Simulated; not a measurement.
How MnSe answers to pressure

```cif
data_structure
_symmetry_space_group_name_H-M 'Fm-3m'
_symmetry_Int_Tables_number 225
_cell_length_a 5.3793
_cell_length_b 5.3793
_cell_length_c 5.3793
_cell_angle_alpha 90.000
_cell_angle_beta 90.000
_cell_angle_gamma 90.000
_cell_volume 155.66
loop_
_atom_site_label
_atom_site_type_symbol
_atom_site_symmetry_multiplicity
_atom_site_Wyckoff_symbol
_atom_site_fract_x
_atom_site_fract_y
_atom_site_fract_z
_atom_site_occupancy
Mn1 Mn 4 a 0.00000 0.00000 0.00000 1
Se1 Se 4 b 0.50000 0.00000 0.00000 1
```

The runs use the primitive cell with vectors (0.000, 2.690, 2.690), (2.690, 0.000, 2.690), (2.690, 2.690, 0.000) Å, to which the k mesh refers.

The cell was built from the rocksalt type and relaxed in the same program, and has space group Fm-3m; it needn't be a known or the stable phase.

Other magnetic orders may lie lower; this is the state that the run reached.

The calculation used DFT, PBE, all-electron LAPW, scalar-relativistic.

The runs use a Γ-centred 15×15×15 k mesh, Fermi–Dirac smearing of 0.05 eV, basis error target 0.25 meV/atom, spin-polarised from start moments Mn1 4 μB.

The cell is scaled evenly with fractional coordinates held.

```json
{"V/V(cell)": "0.9800", "P (GPa)": "1.13", "cell moment (μB)": "4.550"}
{"V/V(cell)": "1.0000", "P (GPa)": "0.02", "cell moment (μB)": "4.602"}
{"V/V(cell)": "1.0200", "P (GPa)": "-0.92", "cell moment (μB)": "4.657"}
{"V/V(cell)": "1.0600", "P (GPa)": "-2.52", "cell moment (μB)": "4.764"}
```

Question: From the rows at 0.9800 and 1.0200, what is the bulk modulus at the cell's volume?

Answer: B = −ΔP/Δln V = −[(-0.92) − (1.13)]/0.04001 = 51.2 GPa.

In a magnetic metal the moment, and with it the modulus, depend on the k mesh by some per cent, and the slopes vary along the table.

Question: How does the moment scale with volume?

Answer: dln M/dln V = ln(4.657/4.550)/0.04001 = 0.6: expansion raises it.

Question: Predict the row at V/V(cell) = 0.9405. How far is a linear estimate of P off?

Answer: P = 3.81 GPa, moment 4.451 μB. The linear estimate P(cell) − B ln(V/V(cell)) = 3.16 GPa misses by 0.65 GPa, since the modulus grows under compression.

Time and hardware: 5 timed runs behind this (inputs of 2 atoms) needed 37 to 47 s of wall time each (median 40 s), on one thread (processor not recorded). The program was a development build.
